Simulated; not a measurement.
Method: DFT PBE, scalar-relativistic, plane waves, PAW. All cells share a 420 eV cutoff and Γ-centred k meshes spaced at most about 0.3 Å⁻¹ (about 0.25 or finer for metals, 2π included). No spin polarisation.

Temperature and zero-point effects are left out.

Question: Order these relaxed structures of MgCd3Se2 by energy, lowest first, with the energy over the lowest of them.
A.

```
Mg Cd Se
1.0
     4.72578    0.00000    0.00000
    -2.36289    4.09264    0.00000
     0.00000    0.00000    7.90386
Mg Cd Se
1 3 2
Cartesian
  2.3629 1.3642 3.9519
  2.3629 1.3642 0.0000
  0.0000 0.0000 3.9519
  0.0000 0.0000 0.0000
  0.0000 2.7284 5.6142
  0.0000 2.7284 2.2896
```

B.

```
Mg Cd Se
1.0
     3.94572    0.00000    0.00000
     0.00000    3.94572    0.00000
     0.00000    0.00000   10.04141
Mg Cd Se
1 3 2
Direct
  0.00000 0.00000 0.00000
  0.50000 0.50000 0.15712
  0.50000 0.50000 0.50000
  0.50000 0.50000 0.84288
  0.00000 0.00000 0.24934
  0.00000 0.00000 0.75066
```

C.

```
Mg Cd Se
1.0
     5.87967    0.00000    0.00000
    -2.93984    5.09194    0.00000
     0.00000    0.00000    7.44785
Mg Cd Se
1 3 2
Cartesian
  0.0000 0.0000 0.0000
  1.4699 2.5460 0.0000
  2.9398 0.0000 0.0000
  -1.4699 2.5460 0.0000
  0.0000 0.0000 4.9006
  0.0000 0.0000 2.5472
```

D.

```
Mg Cd Se
1.0
     7.04564    0.00000    0.00000
    -3.52282    6.10170    0.00000
     0.00000    0.00000    3.98839
Mg Cd Se
1 3 2
Direct
  0.00000 0.00000 0.00000
  0.50000 0.00000 0.50000
  0.50000 0.50000 0.50000
  0.00000 0.50000 0.50000
  0.33333 0.66667 0.00000
  0.66667 0.33333 0.00000
```

Answer: B (0 meV/atom), D (253 meV/atom), A (293 meV/atom), C (366 meV/atom). Forms: B P4/mmm; D P6/mmm; A P-6m2; C P6/mmm. Counting Se atoms around Cd and Mg (those within 1.25 times the shortest such distance or 1.15 times the sum of covalent radii, 1.27 where that leaves under three; the shortest distance is added where it exceeds 1.18 times the sum of covalent radii; a slash parts the counts of unlike sites): B has Mg 2, Cd 4/8 from 3.8 Å; D has Mg 6 from 4.1 Å, Cd 4; A has Mg 6 from 3.2 Å, Cd 6 from 3.2 Å/6 from 3.6 Å; C has Mg 2, Cd 4 from 3.9 Å. C holds Se–Se pairs (shortest 2.35 Å) (bonds between like non-metal atoms; other contacts aren't counted). All come from invented guesses. The lowest form computed isn't among them: it has space group P-3m1 (No. 164), 23.9 Å³/atom and lies 243 meV/atom below the best shown.

Cells relaxed within their symmetry can be saddle points. Some types were kept out of the candidates beforehand, so the set may lack a known form.
